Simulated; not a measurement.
Gradients around a point defect in CaBr2 with Cs replacing Ca

Defect: Cs replacing Ca, cell charge -1, 24 atoms; a supercell of CaBr2 (space group Pnnm) built from a computed structure from the Materials Project (it need not be an observed phase), with the ions relaxed around the defect (PBE).

Space group C2/m (No. 12); a = 19.1807, b = 8.7315, c = 13.3099 Å, β = 133.94°.

```
site  Wyckoff  site symmetry       x       y       z
  Cs       2a            2/m  0.0000  0.0000  0.0000
 Ca2       2b            2/m  0.0000  0.5000  0.0000
 Ca3       2d            2/m  0.5000  0.0000  0.5000
 Ca4       2c            2/m  0.0000  0.0000  0.5000
 Ca5       4e             -1  0.2500  0.7500  0.0000
 Ca7       4f             -1  0.7500  0.7500  0.5000
 Br9       4i              m  0.1959  0.0000  0.0612
Br10       4i              m  0.1770  0.5000  0.0544
Br11       4i              m  0.6811  0.0000  0.5621
Br12       4i              m  0.1637  0.0000  0.5279
Br17       8j              1  0.0776  0.7513  0.6957
Br19       8j              1  0.5783  0.7885  0.2189
```

One atom of each set is listed; the run and its k-mesh use a cell of 24 atoms with edges of 10.54, 10.54, 10.54 Å.

Computed with an electronic-structure code: DFT, r2SCAN, plane waves and PAW, scalar-relativistic, 500 eV cutoff, Γ-centred 3×3×3 k-points, Fermi–Dirac smearing 0.01 eV, cell charge -1.

V_zz is the principal component of the electric field gradient with the largest magnitude, η = (V_xx − V_yy)/V_zz and C_Q = eQV_zz/h.

Moments used: Q(133Cs) = -3.430 mb; Q(79Br) = 308.7 mb; Q(43Ca) = -40.80 mb.

The last gradient column comes from a run on the pure host: its own cell of 6 atoms at the same lattice, r2SCAN, 5×5×8 k-points, ions relaxed with PBE. Small differences can come from the two k-meshes.

(1) List the sites by distance from the defect with their parameters.

Results:

(1) The run is not spin-polarised.

| site | atoms alike | distance (Å) | to the next image (Å) | V_zz (10²¹ V/m²) | η | C_Q (MHz) | V_zz (η) in the pure host |
| --- | --- | --- | --- | --- | --- | --- | --- |
| Cs | 1 | 0.00 | 8.73 | 2.02 | 0.44 | -0.168 | Ca -0.66 (0.44) |
| Br9 | 2 | 3.24 | 7.77 | 7.53 | 0.64 | 56.2 | -11.15 (0.47) |
| Br19 | 4 | 3.32 | 6.58 | 11.67 | 0.32 | 87.1 | -11.15 (0.47) |
| Ca2 | 1 | 4.37 | 4.37 | -1.95 | 0.42 | 1.93 | -0.66 (0.44) |
| Br11 | 2 | 4.68 | 7.14 | -12.34 | 0.52 | -92.1 | -11.15 (0.47) |
| Br10 | 2 | 5.26 | 5.26 | -10.63 | 0.15 | -79.3 | -11.15 (0.47) |
| Ca5 | 2 | 5.27 | 5.27 | -2.92 | 0.38 | 2.88 | -0.66 (0.44) |
| Ca7 | 2 | 5.27 | 5.27 | -1.97 | 0.42 | 1.95 | -0.66 (0.44) |
| Br12 | 2 | 5.35 | 6.63 | -12.01 | 0.48 | -89.7 | -11.15 (0.47) |
| Br17 | 4 | 5.63 | 6.43 | -11.82 | 0.43 | -88.2 | -11.15 (0.47) |
| Ca3 | 1 | 6.91 | 6.91 | -0.81 | 0.40 | 0.803 | -0.66 (0.44) |

The nearest sites are listed, then the nearest (where missing) and the farthest of each element: 11 of 12 sites, with |V_zz| up to 0.76 on the others.

Against the pure host, among the host's own atoms, the gradient tensor moves most on Br19 at 3.32 Å, by 10.96 along its most changed direction (V_zz from -11.15 to 11.67, now along another axis); on Ca3, the farthest listed (6.91 Å), it moves by 0.35. On Br9, Br19, Ca2 and Ca7 the largest value lies along another axis than in the host, so the two V_zz can't be compared directly.

The impurity has 6 Br at 3.24–3.32 Å.

The defect repeats with the cell of 24 atoms, so it feels its images. Ca2, Br10, Ca5, Ca7 and Ca3 lie about as near to a second image as to the first, so V_zz and η there (zeros too) aren't those beside a lone defect. The relaxation keeps the site symmetry 2/m of the start, so the impurity can't leave its site; a start off the site could end lower. A uniform background compensates the cell's charge. Without spin–orbit coupling (the program notes it for Cs) the gradients can shift by some per cent, and by up to a factor of two, as the program warns.

Cost: of two timed runs behind this (inputs of 6 to 24 atoms), the shorter needed 83 s of wall time and the longer 4.2 min, on one thread of Arm Neoverse N1 or Arm Neoverse V1. Launch command: `dft run input.yaml --threads 1 --pin off --max-ram 3072MiB --backend cpu --events-out ev --progress --plain --runs-dir out`. The machines were shared, and the program was a development build.
